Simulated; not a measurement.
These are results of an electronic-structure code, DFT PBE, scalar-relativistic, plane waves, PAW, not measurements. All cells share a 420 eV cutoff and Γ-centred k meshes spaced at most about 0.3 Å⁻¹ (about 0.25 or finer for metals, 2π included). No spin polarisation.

Each guess is relaxed in cell and atoms at zero pressure, on a coarse mesh first where it starts far from rest and then on a converged one. The steps can't lower the symmetry of the start, but it can rise. Energies are static (0 K, no zero-point motion).

Two unrelaxed guesses for Ge₂Sb₂O:

A.

```
CELL_PARAMETERS angstrom
-2.22900 2.22900 5.17238
2.22900 -2.22900 5.17238
2.22900 2.22900 -5.17238
ATOMIC_POSITIONS crystal
Ge 0.75000 0.25000 0.50000
Ge 0.25000 0.75000 0.50000
Sb 0.61842 0.61842 0.00000
Sb 0.38158 0.38158 0.00000
O 0.00000 0.00000 0.00000
```

B.

```
CELL_PARAMETERS angstrom
4.12244 0.00000 0.00000
-2.06122 3.57014 0.00000
0.00000 0.00000 6.74456
ATOMIC_POSITIONS crystal
Ge 0.66667 0.33333 0.39028
Ge 0.33333 0.66667 0.60972
Sb 0.66667 0.33333 0.77531
Sb 0.33333 0.66667 0.22469
O 0.00000 0.00000 0.00000
```

Problem. Do they relax into the same structure? If not, which is lower?

Solution. No. A ends lower, by 36 meV/atom. A: I4/mmm at 20.6 Å³/atom → I4/mmm at 23.7 Å³/atom; B: P-3m1 at 19.9 Å³/atom → P-3m1 at 20.5 Å³/atom. Counting Ge or Sb atoms around O (for each partner element, those within 1.25 times its shortest distance or 1.15 times the sum of covalent radii, where it is the nearest in units of that sum or under 1.3; the shortest distance is added where it is long for a bond), the end of A has O 2 and the end of B has O 6 from 2.6 Å. End of A. Conventional cell: a = 5.770 Å, c = 7.108 Å. Around Ge lie 4 Sb at 2.89 Å; around Sb lie 1 O at 1.99 Å and 4 Ge at 2.89 Å; O is surrounded by 2 Sb at 1.99 Å. End of B. Conventional cell: a = 3.842 Å, c = 8.004 Å. Ge is surrounded by 3 Ge at 2.69 Å and 3 Sb at 2.89 Å; Sb is surrounded by 3 O at 2.62 Å and 3 Ge at 2.89 Å; O is surrounded by 6 Sb at 2.62 Å.

Ends held by symmetry can be saddle points. Neither end is the lowest form computed: that has space group P4/mmm (No. 123) and lies 244 meV/atom below the better end. Even the lowest of the cells shown lies +0.07 eV/atom against the elements. These runs have no spin–orbit coupling, which can matter for Sb. Some structure types and database cells were kept out of the candidates from the start, so a known form may be missing.
